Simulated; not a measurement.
**YbS (antiNiAs): other levels of theory at one geometry**

An exercise on one series of results from a longer session: the logs are not shown, and one member is left open.

Method: DFT at several levels, plane waves, PAW.

1 further run of the same task is left out (it didn't finish). Runs told in other sessions of the task aren't counted.

## Starting point

Symmetry: P6_3/mmc, No. 194, hexagonal system. Conventional cell: a = 3.864 Å, b = 3.864 Å, c = 6.858 Å, α = 90.00°, β = 90.00°, γ = 120.00°. Yb (site symmetry -6m2) has 6 S at 2.81 Å in its first shell of neighbours. S (site symmetry -3m) is surrounded by 6 Yb at 2.81 Å.

Structure file:

```
CELL_PARAMETERS angstrom
3.86388 0.00000 0.00000
-1.93194 3.34622 0.00000
0.00000 0.00000 6.85835
ATOMIC_POSITIONS crystal
Yb 0.33333 0.66667 0.25000
Yb 0.66667 0.33333 0.75000
S 0.00000 0.00000 0.00000
S 0.00000 0.00000 0.50000
```

An earlier run at PBE left this cell at 22.169 Å³/atom and 0.00 GPa (10×10×6 mesh), no gap.

Levels to run: PBE+SOC; r²SCAN; PBEsol; LDA. Hardware: 2 threads of Arm Neoverse V2, shared host.

Set-up of the first run:

The input, input.yaml:

```yaml
crystal:
  lattice:
    - [3.8638769782, 0.0, 0.0]
    - [-1.9319384891, 3.3462156202, 0.0]
    - [0.0, 0.0, 6.8583495169]
  atoms:
    - { symbol: Yb, position: [0.3333333333, 0.6666666667, 0.25] }
    - { symbol: Yb, position: [0.6666666667, 0.3333333333, 0.75] }
    - { symbol: S, position: [0.0, 0.0, 0.0] }
    - { symbol: S, position: [0.0, 0.0, 0.5] }
basis:
  ecutwfc: 420
  ecutrho_ratio: 4
kpoints:
  mp_grid: { grid: [10, 10, 6] }
hamiltonian:
  xc: pbe
scf:
  occupations: { method: gaussian, width: 0.05 }
output:
  forces: true
  stress: true
  eigenvalues: true
  populations: true
  hubbard: { sites: [{ species: Yb, l: f }] }
  dos: { projected: true, de: 0.02 }
  write_density: true
  write_potential: true
  elf: true
  volumetric_format: npy
magnetization:
  noncollinear: true
  spin_orbit: true
```

The run is started by

```console
> dft run input.yaml --threads 2 --pin off --max-ram 2662MiB --backend cpu --events-out ev --progress --plain --runs-dir out
```

Steps of the session up to this table: PBE+SOC; r²SCAN; PBEsol; LDA.

One of the session's tables, all rows but one given; the rest of the session is left out.

| level | pressure (GPa) |
| --- | --- |
| PBE | 0.0 |
| LDA | -6.2 |
| PBEsol | -3.7 |
| PBE+SOC | ? |
| r²SCAN | -0.8 |

Q: Estimate the row for PBE+SOC from the others.

**Answer.** pressure (GPa): -1.1. In the column «pressure (GPa)» it lies between PBEsol (-3.7) and r²SCAN (-0.8).

The pressure runs from -6.2 GPa (LDA) to 0.0 GPa (PBE); a negative pressure means that level wants a smaller cell, a positive one a larger cell. Total energies of different levels have different zeros and can't be compared.

Wall-clock times with 4 atoms in the input: LDA single point, 5.7 s; PBEsol single point, 6.3 s; r2SCAN single point, 17 s; PBE single point, 29 s; PBE single point with spin-orbit coupling, 67 s. They ran on 2 threads of Arm Neoverse V2. This isn't a like-for-like benchmark. The machines were shared, and the program was a development build.
